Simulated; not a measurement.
Theory: DFT PBE, scalar-relativistic, plane waves, PAW. Several structures of ZrTi2N3 were relaxed, and the powder pattern of one of them was computed from 10° to 70° in 2θ (λ = 1.5406 Å; lines under 1 % are left out).

Cu Kα1 powder pattern (kinematic, no thermal factors).
2θ (°) (relative intensity): 11.21 (18), 22.52 (6), 34.07 (19), 34.14 (7), 34.63 (8), 36.05 (2), 38.30 (100), 41.29 (3), 44.89 (3), 49.01 (30), 53.56 (4), 61.13 (21), 62.37 (2), 63.80 (20), 66.01 (2)

Question: Which structure gives it?
A. Space group I4/mmm (No. 139), tetragonal, a = 3.108 Å, c = 13.143 Å. Around Zr lie 6 N at 2.20–2.23 Å, 4 Zr at 3.11 Å and 8 Ti at 3.17 Å; Ti is surrounded by 1 N at 2.06 Å, 5 N at 2.20–2.28 Å, 8 Ti at 2.97–3.11 Å and 4 Zr at 3.17 Å; N on a site of symmetry 4mm is surrounded by 1 Ti at 2.06 Å, 4 Ti at 2.20 Å and 1 Zr at 2.23 Å; 1 more site not described.
B. Space group P6_3/mmc (No. 194), hexagonal, a = 3.030 Å, c = 15.776 Å. Zr is surrounded by 6 N at 2.25 Å, 6 Zr at 3.03 Å and 6 Ti at 3.20 Å; Ti has 6 N at 2.16 Å, 9 Ti at 3.03–3.08 Å and 3 Zr at 3.20 Å; N on a site of symmetry 3m has 3 Ti at 2.16 Å, 3 Zr at 2.25 Å and 1 N at 2.53 Å; 1 more site not described.
C. Space group P-3m1 (No. 164), trigonal, a = 3.092 Å, c = 7.563 Å. Zr has 6 N at 2.26 Å, 6 Zr at 3.09 Å and 6 Ti at 3.14 Å; around Ti lie 6 N at 2.15 Å, 9 Ti at 2.99–3.09 Å and 3 Zr at 3.14 Å; N on a site of symmetry 3m has 3 Ti at 2.15 Å and 3 Zr at 2.26 Å; 1 more site not described.

Answer: B. Its strongest line, at 2θ = 38.30°, has d = λ/(2 sin θ) = 2.348 Å and is the (1 0 3) reflection of the conventional P6_3/mmc cell with a = 3.030 Å, c = 15.776 Å. The others have their strongest lines at 35.4° (A); 41.3° (C).

The cells needn't be stable.
